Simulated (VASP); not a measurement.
# Settings for Cs₂SnI₆: refit of a machine-learned force field

Cs₂SnI₆, Fm-3m (no. 225), 36 atoms in the cell. LDA, machine-learned force field (refit); PAW potentials Cs_sv, I, Sn (LDA set). VASP 6.6.1.

Wanted: force error on test frames within 10 %.

Atoms in the training cell: 36; Temperature the field is meant for (K): 500.

The series start from ML_RCUT1: 8; ML_AFILT2: 0.002; ML_W1: 0.1; ML_MRB2: 8; ML_EPS_LOW: 1e-11; angular filter: default. Each series keeps the choices made before it, and each single choice may use up half of a tolerance.

## ML_RCUT1

| ML_RCUT1 | Force error on test frames (meV/Å) | Time for an MD step (ms) |
|---|---|---|
| 8 | 43.96 | 28 |
| 4 | 46.72 | 23 |
| 5 | 46.65 | 24 |
| 6 | 46.91 | 25 |
| 7 | 44.64 | 28 |

Chosen: 8, the value with the lowest error.

## ML_AFILT2

| ML_AFILT2 | Force error on test frames (meV/Å) | Time for an MD step (ms) |
|---|---|---|
| 0.002 | 43.96 | 28 |
| 0.0005 | 43.96 | 21 |
| 0.01 | 43.91 | 20 |
| 0.05 | 43.53 | 20 |

Chosen: 0.05.

## ML_W1

| ML_W1 | Force error on test frames (meV/Å) | Time for an MD step (ms) |
|---|---|---|
| 0.1 | 43.53 | 20 |
| 0 | 49.83 | 24 |
| 0.3 | 44.09 | 25 |
| 0.6 | 44.6 | 22 |
| 1 | 83.04 | 3.3 |

Chosen: 0.1.

## ML_MRB2

| ML_MRB2 | Force error on test frames (meV/Å) | Time for an MD step (ms) |
|---|---|---|
| 3 | 44.25 | 8.6 |
| 4 | 44.07 | 9.8 |
| 6 | 43.75 | 12 |
| 8 | 43.53 | 20 |
| 12 (reference) | 43.48 | 42 |

Chosen: 3, the loosest value from which every tighter one stays within half of the tolerance.

## ML_EPS_LOW

| ML_EPS_LOW | Force error on test frames (meV/Å) | Time for an MD step (ms) |
|---|---|---|
| 1e-5 | 58.06 | 4.3 |
| 1e-7 | 49.23 | 8.5 |
| 1e-9 | 45.52 | 6.3 |
| 1e-11 | 44.25 | 8.6 |
| 1e-13 (reference) | 44.25 | 8.4 |

Chosen: 1e-9.

## Angular filter

| Angular filter | Force error on test frames (meV/Å) | Time for an MD step (ms) |
|---|---|---|
| default | 45.52 | 6.3 |
| ML_IAFILT2=1 | 44.77 | 6.9 |
| ML_LAFILT2=.FALSE. | 45.05 | 16 |

Chosen: ML_IAFILT2=1.

## All choices together

| Input | Force error on test frames (meV/Å) | Time for an MD step (ms) |
|---|---|---|
| Bayesian refit, no fast mode (naive) | 44.81 | 935 |
| chosen settings | 44.77 | 6.9 |
| reference settings throughout | 44.12 | 51 |

The tolerance is met.

## The input

INCAR.step1:
```
SYSTEM = Cs2SnI6
  ML_LMLFF = .True.
  ML_MODE = refit
  LWAVE = .False.
  LCHARG = .False.
  ML_RCUT1 = 8.0
  ML_AFILT2 = 0.05
  ML_W1 = 0.1
  ML_MRB2 = 3
  ML_EPS_LOW = 1E-9
  ML_IAFILT2 = 1
```

INCAR.step2:
```
SYSTEM = Cs2SnI6
  ML_LMLFF = .True.
  ML_MODE = run
  LWAVE = .False.
  LCHARG = .False.
  IBRION = 11
  ISIF = 2
  NSW = 14
  ISYM = 0
  ML_IERR = 1
  ML_OUTPUT_MODE = 1
```

INCAR.step3:
```
SYSTEM = Cs2SnI6
  ML_LMLFF = .True.
  ML_MODE = run
  LWAVE = .False.
  LCHARG = .False.
  IBRION = 0
  NSW = 300
  POTIM = 3
  TEBEG = 500
  TEEND = 500
  ISYM = 0
  MDALGO = 3
  LANGEVIN_GAMMA = 10 10 10
  ISIF = 2
  RANDOM_SEED = 523446 0 0
  ML_OUTBLOCK = 10
  NBLOCK = 300
  ML_IERR = 50
```

KPOINTS:
```
k-points
0
Gamma
  1 1 1
```

POSCAR.step1:
```
Cs2SnI6
1.0
   11.6276000000      0.0000000000      0.0000000000
    0.0000000000     11.6276000000      0.0000000000
    0.0000000000      0.0000000000     11.6276000000
Cs I Sn
8 24 4
Direct
    0.7500000000      0.7500000000      0.7500000000
    0.2500000000      0.2500000000      0.7500000000
    0.2500000000      0.7500000000      0.2500000000
    0.7500000000      0.2500000000      0.2500000000
    0.2500000000      0.2500000000      0.2500000000
    0.7500000000      0.7500000000      0.2500000000
    0.7500000000      0.2500000000      0.7500000000
    0.2500000000      0.7500000000      0.7500000000
    0.5000000000      0.5000000000      0.7546400000
    0.0000000000      0.0000000000      0.7546400000
    0.0000000000      0.5000000000      0.2546400000
    0.5000000000      0.0000000000      0.2546400000
    0.5000000000      0.5000000000      0.2453600000
    0.0000000000      0.0000000000      0.2453600000
    0.0000000000      0.5000000000      0.7453600000
    0.5000000000      0.0000000000      0.7453600000
    0.5000000000      0.7546400000      0.5000000000
    0.0000000000      0.2546400000      0.5000000000
    0.0000000000      0.7546400000      0.0000000000
    0.5000000000      0.2546400000      0.0000000000
    0.7546400000      0.5000000000      0.5000000000
    0.2546400000      0.0000000000      0.5000000000
    0.2546400000      0.5000000000      0.0000000000
    0.7546400000      0.0000000000      0.0000000000
    0.5000000000      0.2453600000      0.5000000000
    0.0000000000      0.7453600000      0.5000000000
    0.0000000000      0.2453600000      0.0000000000
    0.5000000000      0.7453600000      0.0000000000
    0.2453600000      0.5000000000      0.5000000000
    0.7453600000      0.0000000000      0.5000000000
    0.7453600000      0.5000000000      0.0000000000
    0.2453600000      0.0000000000      0.0000000000
    0.0000000000      0.0000000000      0.0000000000
    0.5000000000      0.5000000000      0.0000000000
    0.5000000000      0.0000000000      0.5000000000
    0.0000000000      0.5000000000      0.5000000000
```

POSCAR.step2:
```
Cs2SnI6
1.0
   11.501338000000      0.000000000000      0.000000000000
    0.000000000000     11.501338000000      0.000000000000
    0.000000000000      0.000000000000     11.501338000000
Cs I Sn
8 24 4
Direct
    0.741585700000      0.701164130000      0.742103280000
    0.259835000000      0.221762840000      0.731059670000
    0.210719910000      0.748882100000      0.209023310000
    0.771601320000      0.245153350000      0.247102840000
    0.261878440000      0.217242570000      0.289701560000
    0.720580260000      0.713507710000      0.252112430000
    0.754297890000      0.220419040000      0.715353640000
    0.292435060000      0.751827900000      0.721916040000
    0.500518800000      0.471463110000      0.741339340000
    0.005144630000     -0.054841390000      0.724355160000
   -0.006811460000      0.476397990000      0.228477060000
    0.527886660000     -0.034747220000      0.219523340000
    0.478120300000      0.484320780000      0.246385640000
    0.013883890000     -0.006735810000      0.237858840000
    0.007862130000      0.539474770000      0.723900680000
    0.491968700000     -0.011461070000      0.730574120000
    0.519773740000      0.736497350000      0.522269300000
    0.027834320000      0.229258800000      0.510991490000
   -0.034558800000      0.724724240000     -0.009500940000
    0.478043070000      0.248329730000      0.044467860000
    0.781183420000      0.475554870000      0.487015050000
    0.254254650000     -0.025072610000      0.450856840000
    0.233828180000      0.501534710000     -0.026748910000
    0.770000950000      0.013716420000     -0.010317050000
    0.510155540000      0.233268480000      0.511720020000
   -0.006184550000      0.736944900000      0.434046600000
    0.037815450000      0.215931300000     -0.025720820000
    0.531976990000      0.757013540000     -0.009521360000
    0.269872410000      0.494837320000      0.488285250000
    0.772121500000     -0.019254270000      0.504688520000
    0.735119600000      0.475512670000      0.003217120000
    0.276428100000     -0.019861900000      0.005169220000
    0.020645310000     -0.032170130000     -0.026574810000
    0.503462280000      0.492898730000     -0.001166690000
    0.515613270000     -0.020177450000      0.473899150000
    0.026150280000      0.499719400000      0.489852690000
```

POSCAR.step3:
```
Cs2SnI6
1.0
   23.002675326483      0.000000000000      0.000000000000
    0.000000000000     23.002675326483      0.000000000000
    0.000000000000      0.000000000000     34.504012989724
Cs I Sn
96 288 48
Direct
    0.375000000000      0.375000000000      0.250000000000
    0.375000000000      0.375000000000      0.583330000000
    0.375000000000      0.375000000000      0.916670000000
    0.375000000000      0.875000000000      0.250000000000
    0.375000000000      0.875000000000      0.583330000000
    0.375000000000      0.875000000000      0.916670000000
    0.875000000000      0.375000000000      0.250000000000
    0.875000000000      0.375000000000      0.583330000000
    0.875000000000      0.375000000000      0.916670000000
    0.875000000000      0.875000000000      0.250000000000
    0.875000000000      0.875000000000      0.583330000000
    0.875000000000      0.875000000000      0.916670000000
    0.125000000000      0.125000000000      0.250000000000
    0.125000000000      0.125000000000      0.583330000000
    0.125000000000      0.125000000000      0.916670000000
    0.125000000000      0.625000000000      0.250000000000
    0.125000000000      0.625000000000      0.583330000000
    0.125000000000      0.625000000000      0.916670000000
    0.625000000000      0.125000000000      0.250000000000
    0.625000000000      0.125000000000      0.583330000000
    0.625000000000      0.125000000000      0.916670000000
    0.625000000000      0.625000000000      0.250000000000
    0.625000000000      0.625000000000      0.583330000000
    0.625000000000      0.625000000000      0.916670000000
    0.125000000000      0.375000000000      0.083330000000
    0.125000000000      0.375000000000      0.416670000000
    0.125000000000      0.375000000000      0.750000000000
    0.125000000000      0.875000000000      0.083330000000
    0.125000000000      0.875000000000      0.416670000000
    0.125000000000      0.875000000000      0.750000000000
    0.625000000000      0.375000000000      0.083330000000
    0.625000000000      0.375000000000      0.416670000000
    0.625000000000      0.375000000000      0.750000000000
    0.625000000000      0.875000000000      0.083330000000
    0.625000000000      0.875000000000      0.416670000000
    0.625000000000      0.875000000000      0.750000000000
    0.375000000000      0.125000000000      0.083330000000
    0.375000000000      0.125000000000      0.416670000000
    0.375000000000      0.125000000000      0.750000000000
    0.375000000000      0.625000000000      0.083330000000
    0.375000000000      0.625000000000      0.416670000000
    0.375000000000      0.625000000000      0.750000000000
    0.875000000000      0.125000000000      0.083330000000
    0.875000000000      0.125000000000      0.416670000000
    0.875000000000      0.125000000000      0.750000000000
    0.875000000000      0.625000000000      0.083330000000
    0.875000000000      0.625000000000      0.416670000000
    0.875000000000      0.625000000000      0.750000000000
    0.125000000000      0.125000000000      0.083330000000
    0.125000000000      0.125000000000      0.416670000000
    0.125000000000      0.125000000000      0.750000000000
    0.125000000000      0.625000000000      0.083330000000
    0.125000000000      0.625000000000      0.416670000000
    0.125000000000      0.625000000000      0.750000000000
    0.625000000000      0.125000000000      0.083330000000
    0.625000000000      0.125000000000      0.416670000000
    0.625000000000      0.125000000000      0.750000000000
    0.625000000000      0.625000000000      0.083330000000
    0.625000000000      0.625000000000      0.416670000000
    0.625000000000      0.625000000000      0.750000000000
    0.375000000000      0.375000000000      0.083330000000
[... 324 lines left out ...]
    0.000000000000      0.000000000000      0.333330000000
    0.000000000000      0.000000000000      0.666670000000
    0.000000000000      0.500000000000      0.000000000000
    0.000000000000      0.500000000000      0.333330000000
    0.000000000000      0.500000000000      0.666670000000
    0.500000000000      0.000000000000      0.000000000000
    0.500000000000      0.000000000000      0.333330000000
    0.500000000000      0.000000000000      0.666670000000
    0.500000000000      0.500000000000      0.000000000000
    0.500000000000      0.500000000000      0.333330000000
    0.500000000000      0.500000000000      0.666670000000
    0.250000000000      0.250000000000      0.000000000000
    0.250000000000      0.250000000000      0.333330000000
    0.250000000000      0.250000000000      0.666670000000
    0.250000000000      0.750000000000      0.000000000000
    0.250000000000      0.750000000000      0.333330000000
    0.250000000000      0.750000000000      0.666670000000
    0.750000000000      0.250000000000      0.000000000000
    0.750000000000      0.250000000000      0.333330000000
    0.750000000000      0.250000000000      0.666670000000
    0.750000000000      0.750000000000      0.000000000000
    0.750000000000      0.750000000000      0.333330000000
    0.750000000000      0.750000000000      0.666670000000
    0.250000000000      0.000000000000      0.166670000000
    0.250000000000      0.000000000000      0.500000000000
    0.250000000000      0.000000000000      0.833330000000
    0.250000000000      0.500000000000      0.166670000000
    0.250000000000      0.500000000000      0.500000000000
    0.250000000000      0.500000000000      0.833330000000
    0.750000000000      0.000000000000      0.166670000000
    0.750000000000      0.000000000000      0.500000000000
    0.750000000000      0.000000000000      0.833330000000
    0.750000000000      0.500000000000      0.166670000000
    0.750000000000      0.500000000000      0.500000000000
    0.750000000000      0.500000000000      0.833330000000
    0.000000000000      0.250000000000      0.166670000000
    0.000000000000      0.250000000000      0.500000000000
    0.000000000000      0.250000000000      0.833330000000
    0.000000000000      0.750000000000      0.166670000000
    0.000000000000      0.750000000000      0.500000000000
    0.000000000000      0.750000000000      0.833330000000
    0.500000000000      0.250000000000      0.166670000000
    0.500000000000      0.250000000000      0.500000000000
    0.500000000000      0.250000000000      0.833330000000
    0.500000000000      0.750000000000      0.166670000000
    0.500000000000      0.750000000000      0.500000000000
    0.500000000000      0.750000000000      0.833330000000
```

1 further input file isn't shown.

Commands (each step's output is kept before the next begins):
```
cat potpaw_LDA.64/Cs_sv/POTCAR potpaw_LDA.64/I/POTCAR potpaw_LDA.64/Sn/POTCAR > POTCAR
cp ../ML_AB.train ML_AB
cp INCAR.step1 INCAR
cp POSCAR.step1 POSCAR
mpirun -np 4 vasp_gam > vasp.out
cp ML_FFN ML_FF
# POSCAR.test: 13 further structures after the one in POSCAR, taken evenly from XDATCAR of a force-field run
cp INCAR.step2 INCAR
cp POSCAR.step2 POSCAR
mpirun -np 4 vasp_gam < POSCAR.test > vasp.out
cp INCAR.step3 INCAR
cp POSCAR.step3 POSCAR
mpirun -np 4 vasp_gam > vasp.out
```

Limits: The settings are judged on half of the 14 test frames, all at one temperature; the other half is kept to check the outcome.

The chosen input took VASP 6.6.1 15 s on 4 cores (Intel Xeon 6975P-C (Granite Rapids)), a shared host.

## An input that fails: room for too few structures

VASP's message: ML_MCONF is smaller than the number of structures in the ML_AB file (199), please increase ML_MCONF.

Changes against the starting input:
```
+ ML_MCONF = 5
```
